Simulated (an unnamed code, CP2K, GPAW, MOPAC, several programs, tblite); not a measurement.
What each method gives for InSb (wurtzite)

InSb in the wurtzite structure, relaxed with r2SCAN in the unnamed code, was computed with several methods. Space group P6_3mc (No. 186), hexagonal; a = 4.625 Å, c = 7.610 Å in the conventional setting, 35.24 Å³ an atom. In has 4 Sb at 2.84–2.85 Å; Sb has 4 In at 2.84–2.85 Å. Computed, not measured; no magnetism was allowed, and whether the structure is a known phase isn't checked.

Space group P6_3mc (No. 186). a = 4.625 Å, b = 4.625 Å, c = 7.610 Å, α = 90.00°, β = 90.00°, γ = 120.00°
```
atom  site  symmetry       x       y       z
  In    2b       3m.  0.3333  0.6667  0.0005
  Sb    2b       3m.  0.3333  0.6667  0.3745
```

Gaps and times are for a single point on this cell; volume and bulk modulus come from each method's own relaxation or energy curve at fixed shape, which is too stiff where a cell has free coordinates or axes. Times are rough, from shared hosts (Arm Neoverse V1), and each method has its own mesh and cell size. A double dagger marks a value from a curve with shape and coordinates held. A star marks a curve whose lowest point is an end point. PM6 (MOPAC), PM7 (MOPAC), GFN2-xTB (tblite) treat a cluster of cells at its zone centre, which samples few k points: where these miss a band edge, the gap comes out too large for that reason alone. Gaps from k meshes are read at a limited set of points (mesh, symmetry points, PBE's band edges), so each method's own least gap may be somewhat smaller. xTB and the PM methods were fitted mostly to molecules, and can miss a solid's gap by electronvolts. Minimal bases can be far off for gaps. d marks a direct gap, i an indirect one (no mark: not told apart), a dash a value that wasn't computed or didn't pass its checks.

| method | kind | gap (eV) | own volume (Å³/atom) | bulk modulus (GPa) | atoms computed | processor time |
| --- | --- | --- | --- | --- | --- | --- |
| light PBE (260 eV and a coarse mesh) | light plane-wave | 0 | – | – | 4 | 2.8 s |
| PM7 (MOPAC) | semi-empirical | 5.96 | 31.45*‡ | 92*‡ | 72 | – |
| PBE/SZV (CP2K) | small basis | 0 | 37.26‡ | 40‡ | 4 | – |
| GFN2-xTB (tblite) | tight binding | 0.05 | – | – | 72 | – |
| PBE | semilocal | 0 | 36.58 | 37‡ | 4 | 13 s |
| PM6 (MOPAC) | semi-empirical | 6.13 | – | – | 72 | – |
| PBE/single zeta (GPAW) | small basis | 0 | – | – | 4 | – |
| r2SCAN | semilocal | 0.05 d | 35.24 | 42‡ | 4 | 25 s |
| PBE/DZVP (CP2K) | small basis | 0 | 36.96‡ | 37‡ | 4 | – |

Volumes against r2SCAN's: PBE +3.8 %.

Runs without a result: GFN1-xTB (tblite) (single point).

With PBE the bands overlap or touch, or nearly. Semilocal functionals can close a real gap, so this doesn't show a metal; small gaps of other methods may in turn close between the points read or with spin-orbit coupling, and the solid may be a semimetal.

Spin-orbit coupling is left out, which matters wherever the heavy atoms make up the band edges.
